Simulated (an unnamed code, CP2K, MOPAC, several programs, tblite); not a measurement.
# Hg₂SO (ordering on zincblende) from semi-empirical methods to plane-wave DFT

Hg₂SO, ordered on the zincblende lattice (P-4m2) with 8 atoms a cell, relaxed with r2SCAN in the unnamed code, was computed with several methods. It is tetragonal, P-4m2 (No. 115); a = 4.112 Å, c = 10.015 Å in the conventional setting, 21.17 Å³ an atom. O has 4 Hg at 2.26–2.30 Å; Hg has 4 O at 2.26 Å; Hg has 2 O at 2.30 Å and 2 S at 2.55 Å; S has 4 Hg at 2.55 Å; Hg has 4 S at 2.55 Å. The structure was generated, not taken from experiment, and needn't be the ground state; spin polarisation is off.

```
O Hg S
1.0
     4.11232    0.00000    0.00000
     0.00000    4.11232    0.00000
     0.00000    0.00000   10.01472
O Hg S
2 4 2
Direct
  0.50000 0.00000 0.09443
  0.00000 0.50000 0.90557
  0.50000 0.50000 0.00000
  0.00000 0.00000 0.80160
  0.50000 0.50000 0.50000
  0.00000 0.00000 0.19840
  0.50000 0.00000 0.65130
  0.00000 0.50000 0.34870
```

Gaps and times are for a single point on this cell; volume and bulk modulus come from each method's own relaxation or energy curve at fixed shape, which is too stiff where a cell has free coordinates or axes. Times are rough, from shared hosts (Arm Neoverse V1), and each method has its own mesh and cell size. A double dagger marks a value from a curve with shape and coordinates held. A star marks a curve whose lowest point is an end point. PM6 (MOPAC), PM7 (MOPAC), GFN1-xTB (tblite), GFN2-xTB (tblite) treat a cluster of cells at its zone centre, which samples few k points: where these miss a band edge, the gap comes out too large for that reason alone. Gaps from k meshes are read at a limited set of points (mesh, symmetry points, PBE's band edges), so each method's own least gap may be somewhat smaller. xTB and the PM methods were fitted mostly to molecules, and can miss a solid's gap by electronvolts. Minimal bases can be far off for gaps. d marks a direct gap, i an indirect one (no mark: not told apart), a dash a value that wasn't computed or didn't pass its checks.

```
                          method              kind  gap (eV)  own volume (Å³/atom)  bulk modulus (GPa)  atoms computed  processor time
               GFN1-xTB (tblite)     tight binding         0                19.38‡                 51‡              32
                     PM6 (MOPAC)    semi-empirical      6.01                     –                   –              32
                     PM7 (MOPAC)    semi-empirical      4.00               19.09*‡                   –              32
               GFN2-xTB (tblite)     tight binding         0                     –                   –              32
light PBE (260 eV, its own mesh)  light plane-wave      0.01                     –                   –               8           4.5 s
                  PBE/SZV (CP2K)       small basis      0.02                22.50‡                 77‡               8
                             PBE         semilocal      0.01                 22.22                 64‡               8            37 s
                 PBE/DZVP (CP2K)       small basis      0.01                22.26‡                 64‡               8
                          r2SCAN         semilocal      0.01                 21.17                 77‡               8            63 s
```

Volumes against r2SCAN's: PBE +5.0 %.

With PBE and r2SCAN the bands overlap or touch, or nearly. Semilocal functionals can close a real gap, so this doesn't show a metal; small gaps of other methods may in turn close between the points read or with spin-orbit coupling, and the solid may be a semimetal.

Spin-orbit coupling is left out; in compounds of Pb, Bi, Tl or Hg it can lower a gap by up to about 1 eV, split its edges or invert the bands.
